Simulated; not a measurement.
Computed with an electronic-structure code, DFT PBE, scalar-relativistic, plane waves, PAW. All cells share a 420 eV cutoff and Γ-centred k meshes spaced at most about 0.3 Å⁻¹ (about 0.25 or finer for metals, 2π included). No spin polarisation in the final relaxations.

These are static total energies at zero pressure. All come from trial cells, and lower structures may exist.

Question: Which of these relaxed structures of IrRh₂ is the lowest in energy?
A.

```xyz
6
Lattice="2.7319 0.0000 0.0000 -1.3659 2.3659 0.0000 0.0000 0.0000 13.2235" Properties=species:S:1:pos:R:3 pbc="T T T"
Ir    0.0000    1.5772    9.9176
Ir    1.3659    0.7886    3.3059
Rh    0.0000    1.5772    1.1112
Rh    0.0000    1.5772    5.5005
Rh    1.3659    0.7886   12.1123
Rh    1.3659    0.7886    7.7230
```

B.

```xyz
3
Lattice="2.7173 0.0000 0.0000 -1.3586 2.3532 0.0000 0.0000 0.0000 6.6579" Properties=species:S:1:pos:R:3 pbc="T T T"
Ir    0.0000    0.0000    3.3290
Rh    1.3586    0.7844    5.5416
Rh    0.0000    1.5688    1.1163
```

Answer: B. It has Ir and Rh ordered on fcc sites, space group P-3m1 (No. 164); the next, A, with Ir and Rh ordered on hcp sites, space group P6_3/mmc (No. 194), lies 44 meV/atom higher. Counting all near atoms (those within 1.25 times the shortest distance at each site), the lowest and the next both have Ir 12, Rh 12.

These runs have no spin–orbit coupling, which can matter for Ir. Cells relaxed within their symmetry can be saddle points. Some candidate types were left out of the draw beforehand, so a known form may be missing.

Of two of the runs behind this (PBE cell relaxation; inputs of 3 to 6 atoms), the shorter needed 2 min of wall time and the longer 4 min, on one thread of Intel Xeon Platinum 8259CL (Skylake/Cascade Lake). Launch command: `dft run input.yaml --threads 1 --pin off --max-ram 2560MiB --backend cpu --events-out ev --progress --plain --runs-dir out`. The hosts were shared, and the program was a development build.
